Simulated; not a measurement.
# GdSi (FeB type): zero-pressure volume and bulk modulus with PBE + D3(BJ)

One table from this session's results is given with a row withheld; the runs are named, their logs left out.

Computed with an electronic-structure code (DFT PBE + D3(BJ) with U = 6 eV on Gd 4f, scalar-relativistic, plane waves, PAW, unless a step's input says otherwise).

6 further runs of the same task are left out: 4 that didn't finish, 2 set aside as unsound or not needed. Runs told in other sessions of the task aren't counted.

### The system as given

It takes space group Pnma (No. 62, orthorhombic). Conventional cell: a = 7.972 Å, b = 3.868 Å, c = 5.739 Å, α = 90.00°, β = 90.00°, γ = 90.00°. Gd (site symmetry m) has 7 Si at 2.97 to 3.16 Å in its first shell of neighbours. Si (site symmetry m) is surrounded by 2 Si at 2.49 Å and 7 Gd at 2.97 to 3.16 Å.

Structure file:

```
CELL_PARAMETERS angstrom
7.97199 0.00000 0.00000
0.00000 3.86804 0.00000
0.00000 0.00000 5.73880
ATOMIC_POSITIONS crystal
Gd 0.81964 0.25000 0.11524
Gd 0.31964 0.25000 0.38476
Gd 0.18036 0.75000 0.88476
Gd 0.68036 0.75000 0.61524
Si 0.96316 0.25000 0.62611
Si 0.46316 0.25000 0.87389
Si 0.03684 0.75000 0.37389
Si 0.53684 0.75000 0.12611
```

At PBE+U (U_eff = 6 eV on Gd 4f), an earlier run found 1.28 GPa for this cell of 22.120 Å³/atom (4×6×4 mesh), a metal on this mesh, spin moments in the atoms' spheres Gd 7.09, -7.09 μB. The large moments point both ways and cancel.

Set-up of the first run:

input.yaml reads:

```yaml
crystal:
  lattice:
    - [7.971985494, 0.0, 0.0]
    - [0.0, 3.8680433882, 0.0]
    - [0.0, 0.0, 5.7388014527]
  atoms:
    - { symbol: Gd, position: [0.8196420705, 0.25, 0.1152352767], spin: 7.8 }
    - { symbol: Gd, position: [0.3196420705, 0.25, 0.3847647233], spin: 7.8 }
    - { symbol: Gd, position: [0.180357506, 0.75, 0.8847642667], spin: -7.8 }
    - { symbol: Gd, position: [0.680357506, 0.75, 0.6152357333], spin: -7.8 }
    - { symbol: Si, position: [-0.0368373158, 0.25, 0.626109976] }
    - { symbol: Si, position: [0.4631626842, 0.25, 0.873890024] }
    - { symbol: Si, position: [1.0368377393, 0.75, 0.373889096] }
    - { symbol: Si, position: [0.5368377393, 0.75, 0.126110904] }
basis:
  ecutwfc: 420
  ecutrho_ratio: 4
kpoints:
  mp_grid: { grid: [4, 6, 4] }
hamiltonian:
  xc: pbe
  dispersion: d3bj
  hubbard: { sites: [{ species: Gd, l: f, u_eff: 6.0 }] }
scf:
  occupations: { method: gaussian, width: 0.05 }
  lower_state_search: "off"
output:
  forces: true
  stress: true
  eigenvalues: true
  populations: true
magnetization:
  spin_polarized: true
relax:
  f_tol: 0.02
  max_steps: 40
  cell: { stress_tol: 0.2, fix: [volume] }
checkpoint:
  read: start.run
  write: ck
  compress: false
  write_wavefunctions: false
  write_every: 100000
```

start.run holds the state of a PBE+U run on this cell.

Run with:

```console
> dft run input.yaml --threads 8 --pin off --max-ram 12288MiB --backend cpu --events-out ev --progress --plain --runs-dir out
```

Among the steps run: At the given cell; Stepping to 21.811 Å³/atom; Stepping to 21.598 Å³/atom; Volume × 0.98 of the new zero; Volume × 1.02 of the new zero; Volume × 0.96 of the new zero; Volume × 1.04 of the new zero.

One of the session's tables, all rows but one given; the rest of the session is left out.

It belongs to the step «Energy and pressure against volume». 

| volume (Å³/atom) | energy (meV/atom) | pressure (GPa) |
| --- | --- | --- |
| 20.734 | 10.66 | 4.10 |
| 21.166 | 2.57 | 1.95 |
| 21.598 | 0.00 | 0.00 |
| 22.030 | ? | ? |
| 22.462 | 9.36 | -3.35 |

Q: Estimate the row for volume (Å³/atom) = 22.030 from the others.

Worked estimate for «energy (meV/atom)». A straight line through the neighbours (21.598, 0.00) and (22.462, 9.36) gives 0.00 + (9.36 − 0.00) × (22.030 − 21.598) / (22.462 − 21.598) = 4.68; a parabola fitted to 3 rows on both sides gives 2.26.

The run gave: energy (meV/atom): 2.43; pressure (GPa): -1.76. In «energy (meV/atom)» the line misses by +2.25 and the parabola by -0.17.

Limits of these values: Warnings in the runs' records: filled band counts differ across k points, saved state not lowest.

Timing: 8 of the runs behind this (inputs of 8 atoms) needed 26 s to 3.3 min of wall time each (median 70 s), on 8 threads of Arm Neoverse V2. Among them: PBE+U fixed-volume relaxation, 3.3 min. The hosts were shared, and the program was a development build.
